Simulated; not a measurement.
Runs of the program on WC. The structure is orthorhombic, space group Cmmm (No. 65). Conventional cell: a = 3.281 Å, b = 4.236 Å, c = 4.309 Å, α = 90.00°, β = 90.00°, γ = 90.00°. W (site symmetry mmm) is surrounded by 4 W at 2.68 Å and 8 C at 2.71 to 3.02 Å. C (site symmetry mmm) has 4 C at 2.68 Å and 8 W at 2.71 to 3.02 Å as nearest neighbours. The cell was built by a generator and needn't be a form met in nature.

```csv
task,level,cell,cutoff (eV),points for each segment of the path,gap on the mesh (eV),pressure (GPa),relaxed volume (Å³/atom)
band structure,r2SCAN,as given,500,14,none,-35.7,-
relaxation of cell and atoms,revPBE,relaxed,420,-,none,0.0,(a)
relaxation of cell and atoms,BLYP,relaxed,420,-,none,0.0,12.81
band structure,BLYP,as given,420,14,none,-24.6,-
```

Alike in all rows: potentials or basis built-in PAW; no spin polarisation; k mesh 10 × 10 × 6; smearing fermi-dirac 0.05 eV.

Question: Fill in the values left out.

Answer: (a) 11.99.

Caveats: the PAW data sets come from PBE, with cores solved anew for the run's functional, which leaves a small shift of forces and pressure; spin-orbit coupling is left out, which moves the levels of the heavy elements (some runs); the plane-wave basis is chosen anew once the cell has moved, so the energies of steps on either side of that aren't comparable (some runs); the pressure on the cell as given is tens of GPa (some runs); the volume moved by over 15 % (some runs); so large a pressure means that the cell lies far from this level's equilibrium, or that cutoff or potentials fall short (some runs).

A k mesh can miss the band edges, and the runs leave out spin-orbit coupling on W.

A gap of «none» marks a metal or a gap under the smearing width.

Runs at the PBE level aren't shown here.

Wall times with 2 atoms in the input: BLYP band structure, 2.3 s; r2SCAN band structure, 5.4 s; revPBE cell relaxation, 27 s; BLYP cell relaxation, 28 s. They ran on 2 threads of Arm Neoverse V2. Launch command: `dft run input.yaml --threads 2 --pin off --max-ram 5632MiB --backend cpu --events-out ev --progress --plain --runs-dir out`. This isn't a like-for-like benchmark. The hosts were shared with other jobs. The program was a development build.
